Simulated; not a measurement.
Theory: DFT PBE, scalar-relativistic, plane waves, PAW. All cells share a 420 eV cutoff and Γ-centred k meshes spaced at most about 0.3 Å⁻¹ (about 0.25 or finer for metals, 2π included). No spin polarisation.

Each guess is relaxed in cell and atoms at zero pressure, on a coarse mesh first where it starts far from rest and then on a converged one. The steps can't lower the symmetry of the start, but it can rise. Energies are static (0 K, no zero-point motion).

Two unrelaxed guesses for ZrH6:

Guess 1.

```
Zr H
1.0
     3.87073    0.00000    0.00000
     0.00000    3.87073    0.00000
     0.00000    0.00000    3.87073
Zr H
1 6
Cartesian
  1.9354 1.9354 1.9354
  0.0000 0.0000 2.7068
  0.0000 0.0000 1.1639
  0.0000 2.7068 0.0000
  0.0000 1.1639 0.0000
  1.1639 0.0000 0.0000
  2.7068 0.0000 0.0000
```

Guess 2.

```
Zr H
1.0
     3.92745    0.00000    0.00000
     0.00000    3.92745    0.00000
     0.00000    0.00000    3.92745
Zr H
1 6
Direct
  0.50000 0.50000 0.50000
  0.00000 0.00000 0.29940
  0.00000 0.00000 0.70060
  0.29940 0.00000 0.00000
  0.70060 0.00000 0.00000
  0.00000 0.29940 0.00000
  0.00000 0.70060 0.00000
```

**Question.** Where do they end, and which end is lower?

**Answer.** Both fall into one structure. Guess 1: Pm-3m at 8.3 Å³/atom → Pm-3m at 5.5 Å³/atom; Guess 2: Pm-3m at 8.7 Å³/atom → Pm-3m at 5.5 Å³/atom. Conventional cell: a = 3.369 Å. Zr is surrounded by 24 H at 2.44 Å; H is surrounded by 1 H at 1.02 Å, 4 H at 1.66 Å, 1 H at 2.35 Å, 4 Zr at 2.44 Å and 8 H at 2.49 Å.

Space group Pm-3m (No. 221). a = 3.369 Å, b = 3.369 Å, c = 3.369 Å, α = 90.00°, β = 90.00°, γ = 90.00°
```
atom  site  symmetry       x       y       z
  Zr    1b      m-3m  0.5000  0.5000  0.5000
   H    6e      4m.m  0.0000  0.0000  0.3488
```

Ends held by symmetry can be saddle points. This end isn't the lowest form computed: that has space group P4/mmm (No. 123) and lies 0.50 eV/atom below it. Even the lowest of the cells shown lies +0.53 eV/atom against the elements. Some candidate types were left out of the draw beforehand, so a known form may be missing.
